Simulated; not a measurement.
## Site preference of a vacancy of C in graphene armchair nanoribbon, H-capped (80 atoms)

Aim: make a vacancy of C at several sites of graphene armchair nanoribbon, H-capped (80 atoms), relax each, and compare their energies.

Method: Kohn-Sham DFT, RPBE+D3(BJ), PAW (set soft_2), plane waves.

## Step 1: Starting point

The cell holds 80 atoms: 60 C and 20 H. Cell: a = 21.304 Å, b = 18.038 Å, c = 10.000 Å, α = 90.0°, β = 90.0°, γ = 90.0°. It derives from C (graphene). Graphene (a = 2.46 Å), rectangular cell with x along the armchair direction; strip nominally 8 Å wide, 5 periods, edges capped with H, 10 Å of vacuum; minimised with a classical potential. Regions: sheet, 60 atoms (60 C); hydrogen, 20 atoms (20 H). Vacuum lies along b and c. The structure repeats along a.

Limits known from the start: Sampling is at Γ alone, for a cell whose periodic width is 21 Å.

## Step 2: Single point at the start

The forces at the start show how far the geometry lies from a minimum of this functional.

The input, input.yaml:

```yaml
crystal:
  lattice:
    - [21.30422, 0.0, 0.0]
    - [0.0, 18.03794, 0.0]
    - [0.0, 0.0, 10.0]
  atoms:
    - { symbol: C, position: [0.03299, 0.39942, 0.5] }
    - { symbol: C, position: [0.06794, 0.33494, 0.5], spin: -0.6 }
    - { symbol: C, position: [0.13206, 0.33494, 0.5], spin: -0.6 }
    - { symbol: C, position: [0.16701, 0.39942, 0.5] }
    - { symbol: C, position: [0.03324, 0.53344, 0.5] }
    - { symbol: C, position: [0.06676, 0.46656, 0.5] }
    - { symbol: C, position: [0.13324, 0.46656, 0.5] }
    - { symbol: C, position: [0.16676, 0.53344, 0.5] }
    - { symbol: C, position: [0.03206, 0.66506, 0.5], spin: 0.6 }
    - { symbol: C, position: [0.06701, 0.60058, 0.5] }
    - { symbol: C, position: [0.13299, 0.60058, 0.5] }
    - { symbol: C, position: [0.16794, 0.66506, 0.5], spin: 0.6 }
    - { symbol: C, position: [0.23299, 0.39942, 0.5] }
    - { symbol: C, position: [0.26794, 0.33494, 0.5], spin: -0.6 }
    - { symbol: C, position: [0.33206, 0.33494, 0.5], spin: -0.6 }
    - { symbol: C, position: [0.36701, 0.39942, 0.5] }
    - { symbol: C, position: [0.23324, 0.53344, 0.5] }
    - { symbol: C, position: [0.26676, 0.46656, 0.5] }
    - { symbol: C, position: [0.33324, 0.46656, 0.5] }
    - { symbol: C, position: [0.36676, 0.53344, 0.5] }
    - { symbol: C, position: [0.23206, 0.66506, 0.5], spin: 0.6 }
    - { symbol: C, position: [0.26701, 0.60058, 0.5] }
    - { symbol: C, position: [0.33299, 0.60058, 0.5] }
    - { symbol: C, position: [0.36794, 0.66506, 0.5], spin: 0.6 }
    - { symbol: C, position: [0.43299, 0.39942, 0.5] }
    - { symbol: C, position: [0.46794, 0.33494, 0.5], spin: -0.6 }
    - { symbol: C, position: [0.53206, 0.33494, 0.5], spin: -0.6 }
    - { symbol: C, position: [0.56701, 0.39942, 0.5] }
    - { symbol: C, position: [0.43324, 0.53344, 0.5] }
    - { symbol: C, position: [0.46676, 0.46656, 0.5] }
    - { symbol: C, position: [0.53324, 0.46656, 0.5] }
    - { symbol: C, position: [0.56676, 0.53344, 0.5] }
    - { symbol: C, position: [0.43206, 0.66506, 0.5], spin: 0.6 }
    - { symbol: C, position: [0.46701, 0.60058, 0.5] }
    - { symbol: C, position: [0.53299, 0.60058, 0.5] }
    - { symbol: C, position: [0.56794, 0.66506, 0.5], spin: 0.6 }
    - { symbol: C, position: [0.63299, 0.39942, 0.5] }
    - { symbol: C, position: [0.66794, 0.33494, 0.5], spin: -0.6 }
    - { symbol: C, position: [0.73206, 0.33494, 0.5], spin: -0.6 }
    - { symbol: C, position: [0.76701, 0.39942, 0.5] }
    - { symbol: C, position: [0.63324, 0.53344, 0.5] }
    - { symbol: C, position: [0.66676, 0.46656, 0.5] }
    - { symbol: C, position: [0.73324, 0.46656, 0.5] }
    - { symbol: C, position: [0.76676, 0.53344, 0.5] }
    - { symbol: C, position: [0.63206, 0.66506, 0.5], spin: 0.6 }
    - { symbol: C, position: [0.66701, 0.60058, 0.5] }
    - { symbol: C, position: [0.73299, 0.60058, 0.5] }
    - { symbol: C, position: [0.76794, 0.66506, 0.5], spin: 0.6 }
    - { symbol: C, position: [0.83299, 0.39942, 0.5] }
    - { symbol: C, position: [0.86794, 0.33494, 0.5], spin: -0.6 }
    - { symbol: C, position: [0.93206, 0.33494, 0.5], spin: -0.6 }
    - { symbol: C, position: [0.96701, 0.39942, 0.5] }
    - { symbol: C, position: [0.83324, 0.53344, 0.5] }
    - { symbol: C, position: [0.86676, 0.46656, 0.5] }
    - { symbol: C, position: [0.93324, 0.46656, 0.5] }
    - { symbol: C, position: [0.96676, 0.53344, 0.5] }
    - { symbol: C, position: [0.83206, 0.66506, 0.5], spin: 0.6 }
    - { symbol: C, position: [0.86701, 0.60058, 0.5] }
    - { symbol: C, position: [0.93299, 0.60058, 0.5] }
    - { symbol: C, position: [0.96794, 0.66506, 0.5], spin: 0.6 }
    - { symbol: H, position: [0.04747, 0.28019, 0.5] }
    - { symbol: H, position: [0.15253, 0.28019, 0.5] }
    - { symbol: H, position: [0.05253, 0.71981, 0.5] }
    - { symbol: H, position: [0.14747, 0.71981, 0.5] }
    - { symbol: H, position: [0.24747, 0.28019, 0.5] }
    - { symbol: H, position: [0.35253, 0.28019, 0.5] }
    - { symbol: H, position: [0.25253, 0.71981, 0.5] }
    - { symbol: H, position: [0.34747, 0.71981, 0.5] }
    - { symbol: H, position: [0.44747, 0.28019, 0.5] }
    - { symbol: H, position: [0.55253, 0.28019, 0.5] }
    - { symbol: H, position: [0.45253, 0.71981, 0.5] }
    - { symbol: H, position: [0.54747, 0.71981, 0.5] }
    - { symbol: H, position: [0.64747, 0.28019, 0.5] }
    - { symbol: H, position: [0.75253, 0.28019, 0.5] }
    - { symbol: H, position: [0.65253, 0.71981, 0.5] }
    - { symbol: H, position: [0.74747, 0.71981, 0.5] }
    - { symbol: H, position: [0.84747, 0.28019, 0.5] }
    - { symbol: H, position: [0.95253, 0.28019, 0.5] }
    - { symbol: H, position: [0.85253, 0.71981, 0.5] }
    - { symbol: H, position: [0.94747, 0.71981, 0.5] }
magnetization:
  spin_polarized: true
kpoints:
  mp_grid: { grid: [1, 1, 1] }
hamiltonian:
  xc: rpbe
  dispersion: d3bj
scf:
  occupations: { method: gaussian, width: 0.025 }
  lower_state_search: "off"
output:
  forces: true
```

Launch:

```sh
$ dft run input.yaml --threads 4 --pin off --max-ram 15872MiB --backend cpu --events-out ev --progress --plain --runs-dir out
```

Numbers of over 12 decimals in the logs are rounded to 6 here.

The log of the run:

```text
[...]
Pseudopotentials: kind: paw
Pseudopotential: C, paw, valence charge 4, recommended cutoff 420 eV (normal), C.paw
Pseudopotential: H, paw, valence charge 1, recommended cutoff 420 eV (normal), H.paw
[... 5 lines on functional and potentials left out ...]
Crystal: 80 atoms, lattice volume = 3842.842 Å³
Basis set: ecut = 420 eV, 75179 PW (Γ), exchange–correlation on 288×250×144 points (8 copies of the dense FFT grid, shifted against one another)
Bands: 216, of which v1, the nominal top of the filled ones, is band 130 counted from 1 (129 counted from 0)
Symmetry: 20 space group operations
Space group: Pmm2 (ITA 25), of the structure as read, at distance tolerance 1.6e-4 Å
Magnetic group: BNS 51.293 (UNI 391), of the structure as read, at distance tolerance 1.6e-4 Å
k-points: 1
[... 6 lines on functional and potentials left out ...]
Initial density: superposition of atomic densities (neutral atoms: chi_scale 0, normalization atom)
Starting moments: Σ|m| = 12 μB on 20 of 80 sites
Starting magnetic order: antiferromagnet; an inversion exchanges its spin sublattices: spin-degenerate at every k-point
Initial wavefunctions: pseudopotential atomic-orbital guess
[...]
SCF iter   1: F=—  HF=-15520.311730 eV  |F-HF|=—  |Δ(HF+E_count)|=         —  Δρ=2.95e-2 (↑2.95e-2 ↓2.95e-2)  dr2=1.28e2  dr2_m=2.18e0  M=0.000 μB ∫|m|=2.250 μB  β_m=0.30  ethr=3.10e-3  ⟨swp⟩=8.0  Hψ=2256  notcnv=0  defer=77
preconditioner: auto → Resta (q_TF=auto, 1.742 Å⁻¹)  ε∞=1.3  [insulator: Δε(μ)=1.184 eV  Ē_g=15.986 eV  σ=0.025 eV  W_gap=1.00  n_scr=338 (ndim 8)  ℏωp=9.4 eV  f_vac=0.732  D(μ)=0.00/eV (n_scr^D=0)  ε∞_Penn≈1.3  vacuum switching on, ρ_ref=1.9e-2 e/Å³]
spin=Collinear: Resta preconditioning applied to the charge; magnetization (m = ρ↑ − ρ↓) channel mixes plain (no charge-response kernel on spin).
SCF iter   2: F=—  HF=-15487.562214 eV  |F-HF|=—  |Δ(HF+E_count)|=    3.27e1  Δρ=1.85e-2 (↑1.85e-2 ↓1.85e-2)  dr2=4.28e1  dr2_m=1.18e0  M=0.000 μB ∫|m|=1.780 μB  β_m=0.30  ethr=3.10e-3  ⟨swp⟩=3.0  Hψ=788  notcnv=0  defer=154
SCF iter   3: F=—  HF=-15473.363836 eV  |F-HF|=—  |Δ(HF+E_count)|=    1.42e1  Δρ=6.44e-3 (↑6.44e-3 ↓6.44e-3)  dr2=2.09e0  dr2_m=6.37e-1  M=0.000 μB ∫|m|=1.413 μB  β_m=0.30  ethr=3.10e-3  ⟨swp⟩=4.0  Hψ=680  notcnv=0  defer=154
[...]
SCF iter   7: F=—  HF=-15473.474095 eV  |F-HF|=—  |Δ(HF+E_count)|=   4.42e-2  Δρ=1.30e-3 (↑1.30e-3 ↓1.30e-3)  dr2=4.32e-4  dr2_m=5.94e-2  M=0.000 μB ∫|m|=0.538 μB  β_m=0.30  ethr=1.49e-6  ⟨swp⟩=2.0  Hψ=538  notcnv=0  defer=154
Mixer restart at iter 7: flushing history
spin-set hold released at iteration 7 (site moments contracting): the magnetisation degrees of freedom join the quasi-Newton model from the next iteration; the mixer history was flushed
SCF iter   8: F=—  HF=-15473.498880 eV  |F-HF|=—  |Δ(HF+E_count)|=   2.48e-2  Δρ=9.79e-4 (↑9.79e-4 ↓9.79e-4)  dr2=1.84e-4  dr2_m=3.37e-2  M=0.000 μB ∫|m|=0.425 μB  β_m=0.65  ethr=1.66e-7  ⟨swp⟩=4.0  Hψ=794  notcnv=0  defer=154
SCF iter   9: F=—  HF=-15473.532585 eV  |F-HF|=—  |Δ(HF+E_count)|=   3.37e-2  Δρ=8.31e-5 (↑8.31e-5 ↓8.23e-5)  dr2=3.11e-6  dr2_m=2.40e-4  M=0.000 μB ∫|m|=0.049 μB  β_m=0.82  ethr=7.07e-8  ⟨swp⟩=4.0  Hψ=938  notcnv=0  defer=154
[...]
SCF iter  15: F=-15473.533277 eV  HF=-15473.533277 eV  |F-HF|=5.21e-9  |Δ(HF+E_count)|=   5.13e-9  Δρ=1.47e-7 (↑1.43e-7 ↓1.47e-7)  dr2=6.03e-9  dr2_m=3.39e-10  M=0.000 μB ∫|m|=0.000 μB  β_m=0.53  ethr=2.77e-12  ⟨swp⟩=1.0  Hψ=962  notcnv=0
SCF iter  16: F=-15473.533277 eV  HF=-15473.533277 eV  |F-HF|=3.64e-11  |Δ(HF+E_count)|=   1.02e-9  Δρ=3.80e-8 (↑3.72e-8 ↓3.80e-8)  dr2=2.08e-11  dr2_m=4.62e-11  M=0.000 μB ∫|m|=0.000 μB  ethr=2.32e-12  ⟨swp⟩=1.0  Hψ=866  notcnv=0
WARN: the starting moments were not kept: the SCF closed with an absolute magnetisation of 2.0e-5 μB, where they sum to 12 μB in size (20 sites). That is at most 0.1 of that sum. Measured as dr2_m measures the in/out step, that magnetisation stands 5.5e-12 eV from none, [...]
SCF 1 converged in 16 iterations: F = -15473.533277 eV  dr2 = 2.08e-11
[...]
SCF converged after 16 iterations
Magnetization: 0.0000 μB (130.0000 up, 130.0000 down)
Absolute magnetization: 0.0000 μB (∫|ρ↑−ρ↓|, with the PAW one-centre terms)
Spin contamination: 0.0000 ħ² per cell (⟨S²⟩ above its minimum at these occupations)
Per-site moments (μB) at R_I (Å): [(-9.242104389476533e-8, 0.569664), (3.95170305309996e-9, 0.445326), (3.951703048602202e-9, 0.445326), (-9.242104389510448e-8, 0.569664), (-1.237287818520848e-7, 0.578282), [...]
Free energy (F): -15473.533277 eV
Harris-Foulkes:  -15473.533277 eV  (|F-HF|=3.64e-11)
Internal energy: -15473.533277 eV  (E = F + TS)
E sigma→0 (E₀):  -15473.533277 eV
Fermi energy:    -2.170077 eV
--- Per-component energies (eV) ---
[...]
Σ components = -15473.533277   (vs F -15473.533277, Δ=0.00e0)
--- Forces (eV/Å), atoms counted from 1 ---
  atom   1  C      0.99465649     0.23302732    -0.00000000
  atom   2  C      0.08227711    -1.13871059    -0.00000000
  atom   3  C     -0.08227711    -1.13871059     0.00000000
  atom   4  C     -0.99465649     0.23302732    -0.00000000
[...]
atom  80  H     -0.51033680     0.10529172     0.00000000
  max |Σ_I F_I| component: 3.91e-7 eV/Å
```

Wall time 45 s (4 threads of Arm Neoverse V2, shared host); peak memory 4.7 GiB.

The column dr2 measures how far the density is from self-consistency, as an energy; F and HF (Harris–Foulkes) agree once it is small.

The program notes that starting moments were not kept.

The r.m.s. force at the start is 0.49 eV/Å.

## Step 3: Relaxation

The atoms are relaxed in the fixed cell, aiming at the force tolerance of the input.

The input, input.yaml:

```yaml
crystal:
  lattice:
    - [21.30422, 0.0, 0.0]
    - [0.0, 18.03794, 0.0]
    - [0.0, 0.0, 10.0]
  atoms:
    [... the 80 atom lines of step 2 ...]
magnetization:
  spin_polarized: true
kpoints:
  mp_grid: { grid: [1, 1, 1] }
hamiltonian:
  xc: rpbe
  dispersion: d3bj
scf:
  occupations: { method: gaussian, width: 0.025 }
  lower_state_search: "off"
output:
  forces: true
relax:
  f_tol: 0.05
  max_steps: 120
```

The log of the run:

```text
[...]
Crystal: 80 atoms, lattice volume = 3842.842 Å³
Basis set: ecut = 420 eV, 75179 PW (Γ), exchange–correlation on 288×250×144 points (8 copies of the dense FFT grid, shifted against one another)
Bands: 216, of which v1, the nominal top of the filled ones, is band 130 counted from 1 (129 counted from 0)
Symmetry: 20 space group operations
[...]
k-points: 1
[...]
Starting moments: Σ|m| = 12 μB on 20 of 80 sites
[...]
SCF iter   1: F=—  HF=-15520.311726 eV  |F-HF|=—  |Δ(HF+E_count)|=         —  Δρ=2.95e-2 (↑2.95e-2 ↓2.95e-2)  dr2=1.28e2  dr2_m=2.18e0  M=0.000 μB ∫|m|=2.250 μB  β_m=0.30  ethr=3.10e-3  ⟨swp⟩=8.0  Hψ=2253  notcnv=0  defer=77
[...]
SCF iter   3: F=—  HF=-15473.363640 eV  |F-HF|=—  |Δ(HF+E_count)|=    1.42e1  Δρ=6.44e-3 (↑6.44e-3 ↓6.44e-3)  dr2=2.09e0  dr2_m=6.37e-1  M=0.000 μB ∫|m|=1.413 μB  β_m=0.30  ethr=3.10e-3  ⟨swp⟩=4.0  Hψ=680  notcnv=0  defer=154
[...]
SCF iter   7: F=—  HF=-15473.474404 eV  |F-HF|=—  |Δ(HF+E_count)|=   4.42e-2  Δρ=1.30e-3 (↑1.30e-3 ↓1.30e-3)  dr2=4.31e-4  dr2_m=5.94e-2  M=0.000 μB ∫|m|=0.538 μB  β_m=0.30  ethr=1.48e-6  ⟨swp⟩=2.0  Hψ=538  notcnv=0  defer=154
[...]
SCF iter  12: F=-15473.533277 eV  HF=-15473.533277 eV  |F-HF|=2.47e-7  |Δ(HF+E_count)|=   3.16e-5  Δρ=1.87e-6 (↑1.85e-6 ↓1.87e-6)  dr2=3.90e-7  dr2_m=9.59e-8  M=0.000 μB ∫|m|=0.001 μB  ethr=1.36e-9  ⟨swp⟩=1.0  Hψ=1150  notcnv=0
[...]
SCF 1 converged in 12 iterations: F = -15473.533277 eV  dr2 = 3.90e-7
[...]
relax step   1: F+E_penalty+E_count = -15473.53327685 eV  Δ(F+E_penalty+E_count) = +0.000e0 eV  max|allowed force component| = 1.139e0 eV/Å  Δτ_max = 0.0000 Å  (12 SCF iters, dr2 threshold 6.25e-5 eV, accepted)
[...]
relax step   2: F+E_penalty+E_count = -15474.92046723 eV  Δ(F+E_penalty+E_count) = -1.387e0 eV  max|allowed force component| = 5.622e-1 eV/Å  Δτ_max = 0.0678 Å  (8 SCF iters, dr2 threshold 8.11e-5 eV, accepted)
[...]
relax step   3: F+E_penalty+E_count = -15475.14501236 eV  Δ(F+E_penalty+E_count) = -2.245e-1 eV  max|allowed force component| = 1.136e-1 eV/Å  Δτ_max = 0.0355 Å  (8 SCF iters, dr2 threshold 1.98e-5 eV, accepted)
[...]
relax step   4: F+E_penalty+E_count = -15475.15422014 eV  Δ(F+E_penalty+E_count) = -9.208e-3 eV  max|allowed force component| = 2.317e-2 eV/Å  Δτ_max = 0.0071 Å  (8 SCF iters, accepted)
SCF converged after 8 iterations
Magnetization: 0.0000 μB (130.0000 up, 130.0000 down)
Absolute magnetization: 0.0000 μB (∫|ρ↑−ρ↓|, with the PAW one-centre terms)
[...]
Per-site moments (μB) at R_I (Å): [(-2.80964893177075e-8, 0.580178), (6.37810161452472e-8, 0.447867), (6.378101613766261e-8, 0.447867), (-2.8096489315183556e-8, 0.580178), (1.5963694903523217e-8, 0.584139), [...]
Free energy (F): -15475.154220 eV
[...]
Internal energy: -15475.154220 eV  (E = F + TS)
E sigma→0 (E₀):  -15475.154220 eV
Fermi energy:    -2.152616 eV
[...]
Σ components = -15475.154220   (vs F -15475.154220, Δ=0.00e0)
--- Forces (eV/Å), atoms counted from 1 ---
  atom   1  C     -0.01389597     0.01311063     0.00000000
  atom   2  C      0.02092355    -0.01535067    -0.00000000
  atom   3  C     -0.02092355    -0.01535067    -0.00000000
  atom   4  C      0.01389597     0.01311063     0.00000000
[...]
atom  80  H      0.00077938    -0.02297043    -0.00000000
  max |Σ_I F_I| component: 9.38e-6 eV/Å
--- Relaxed structure (4 steps of the walk, 4 accepted, 0 SCFs on fresh bases) ---
  F+E_penalty+E_count = -15475.15422014 eV   max|allowed force component| = 2.317e-2 eV/Å
  atoms:
    - { symbol: C, position: [0.033844, 0.397153, 0.5] }
    - { symbol: C, position: [0.067731, 0.330234, 0.5] }
    - { symbol: C, position: [0.132269, 0.330234, 0.5] }
    - { symbol: C, position: [0.166156, 0.397153, 0.5] }
[...]
- { symbol: H, position: [0.943444, 0.722682, 0.5] }
```

It took 1.7 min on 4 threads; peak memory 4.6 GiB; 6.8 min of CPU time.

The relaxation converged after 4 steps, 1.62 eV below its start, with a largest force component of 0.023 eV/Å.

## Step 4: Single point at the relaxed geometry

One more single point at the end of the walk gives the fuller output and checks the residual forces.

The input, input.yaml:

```yaml
crystal:
  lattice:
    - [21.30422, 0.0, 0.0]
    - [0.0, 18.03794, 0.0]
    - [0.0, 0.0, 10.0]
  atoms:
    - { symbol: C, position: [0.03384, 0.39715, 0.5] }
    - { symbol: C, position: [0.06773, 0.33023, 0.5], spin: -0.6 }
    - { symbol: C, position: [0.13227, 0.33023, 0.5], spin: -0.6 }
    - { symbol: C, position: [0.16616, 0.39715, 0.5] }
    - { symbol: C, position: [0.03334, 0.53457, 0.5] }
    - { symbol: C, position: [0.06666, 0.46543, 0.5] }
    [... 68 atom lines left out ...]
    - { symbol: H, position: [0.65656, 0.72268, 0.5] }
    - { symbol: H, position: [0.74344, 0.72268, 0.5] }
    - { symbol: H, position: [0.84344, 0.27732, 0.5] }
    - { symbol: H, position: [0.95656, 0.27732, 0.5] }
    - { symbol: H, position: [0.85656, 0.72268, 0.5] }
    - { symbol: H, position: [0.94344, 0.72268, 0.5] }
magnetization:
  spin_polarized: true
kpoints:
  mp_grid: { grid: [1, 1, 1] }
hamiltonian:
  xc: rpbe
  dispersion: d3bj
scf:
  occupations: { method: gaussian, width: 0.025 }
  lower_state_search: "off"
output:
  forces: true
  populations: true
  dos:
    method: { smearing: { sigma: 0.08 } }
    de: 0.1
    projected:
      site_lists:
        C: [C]
        H: [H]
        sheet: [0, 1, 2, 3, 4, 5, 6, 7, 8, 9, 10, 11, 12, 13, 14, 15, 16, 17, 18, 19, 20, 21, 22, 23, 24, 25, 26, 27, 28, 29, 30, 31, 32, 33, 34, 35, 36, 37, 38, 39, 40, 41, 42, 43, 44, 45, 46, 47, 48, 49, 50, 51, 52, 53, 54, 55, 56, 57, 58, 59]
        hydrogen: [60, 61, 62, 63, 64, 65, 66, 67, 68, 69, 70, 71, 72, 73, 74, 75, 76, 77, 78, 79]
  eigenvalues: true
  write_density: true
  write_potential: true
  volumetric_format: npy
```

The log of the run:

```text
[...]
Crystal: 80 atoms, lattice volume = 3842.842 Å³
Basis set: ecut = 420 eV, 75179 PW (Γ), exchange–correlation on 288×250×144 points (8 copies of the dense FFT grid, shifted against one another)
Bands: 216, of which v1, the nominal top of the filled ones, is band 130 counted from 1 (129 counted from 0)
Symmetry: 20 space group operations
[...]
k-points: 1
[...]
Starting moments: Σ|m| = 12 μB on 20 of 80 sites
[...]
SCF iter   1: F=—  HF=-15517.380234 eV  |F-HF|=—  |Δ(HF+E_count)|=         —  Δρ=2.84e-2 (↑2.84e-2 ↓2.84e-2)  dr2=1.17e2  dr2_m=2.17e0  M=0.000 μB ∫|m|=2.317 μB  β_m=0.30  ethr=3.10e-3  ⟨swp⟩=8.0  Hψ=2262  notcnv=0  defer=74
[...]
SCF iter  16: F=-15475.154225 eV  HF=-15475.154225 eV  |F-HF|=2.29e-10  |Δ(HF+E_count)|=   2.87e-9  Δρ=5.51e-8 (↑5.51e-8 ↓5.06e-8)  dr2=4.34e-10  dr2_m=7.30e-11  M=0.000 μB ∫|m|=0.000 μB  ethr=4.17e-12  ⟨swp⟩=6.0  Hψ=1867  notcnv=0
[...]
SCF 1 converged in 16 iterations: F = -15475.154225 eV  dr2 = 4.34e-10
[...]
SCF converged after 16 iterations
Magnetization: 0.0000 μB (130.0000 up, 130.0000 down)
Absolute magnetization: 0.0000 μB (∫|ρ↑−ρ↓|, with the PAW one-centre terms)
[...]
Per-site moments (μB) at R_I (Å): [(-2.7183300450731406e-8, 0.580200), (-1.6476559485242422e-9, 0.447831), (-1.6476559537492663e-9, 0.447831), (-2.718330042866101e-8, 0.580200), (-1.1410039088956376e-7, [...]
Free energy (F): -15475.154225 eV
[...]
Internal energy: -15475.154225 eV  (E = F + TS)
E sigma→0 (E₀):  -15475.154225 eV
Fermi energy:    -2.152746 eV
[...]
--- Forces (eV/Å), atoms counted from 1 ---
  atom   1  C     -0.00419692     0.01556049     0.00000000
  atom   2  C      0.02262448    -0.01090018     0.00000000
  atom   3  C     -0.02262448    -0.01090018    -0.00000000
  atom   4  C      0.00419692     0.01556049     0.00000000
  atom   5  C      0.01667239     0.01548810    -0.00000000
  atom   6  C     -0.01666706    -0.01548629     0.00000000
  atom   7  C      0.01666706    -0.01548629    -0.00000000
  atom   8  C     -0.01667239     0.01548810     0.00000000
  atom   9  C     -0.02262646     0.01089653    -0.00000000
  atom  10  C      0.00419641    -0.01555314     0.00000000
  atom  11  C     -0.00419641    -0.01555314    -0.00000000
  atom  12  C      0.02262646     0.01089653    -0.00000000
  atom  13  C     -0.00419692     0.01556049    -0.00000000
  atom  14  C      0.02262448    -0.01090018     0.00000000
[...]
atom  79  H     -0.00022140    -0.02024652     0.00000000
  atom  80  H      0.00022140    -0.02024652     0.00000000
  max |Σ_I F_I| component: 1.09e-5 eV/Å
--- Band table (eV) ---
[...]
--- Löwdin populations: 80 sites ---
  site symbol       q [e]    m [muB]
     0      C      3.9559    -0.0000
     1      C      4.1164    -0.0000
     2      C      4.1164    -0.0000
[...]
79      H      0.8111    -0.0000
  spilling = 0.012304 (of n_electrons = 260.000000)
```

Wall time 70 s (4 threads); peak memory 4.8 GiB.

Read from the output:

```yaml
free_energy: -15475.1542 eV
free_energy_per_atom: -193.4394 eV/atom
scf_cycles: 16
r_m_s_force_component: 0.01231 eV/Å
longest_force: 0.02511 eV/Å
fermi_energy: -2.153 eV
spacing_of_highest_filled_and_lowest_empty_level: 1.046 eV
spilling_of_the_projection: 0.0123
```

(Part 1 of 3 ends here.)

[Logs are printed without paths, hosts, clocks, repeated set-up lines and the standing remarks that a program may print on its own settings, such as how far it seeks lower states.]

[Hosts, paths, dates, database ids (printed as entryN), source tags and the programs' standing remarks are cut or masked in the printed files.]
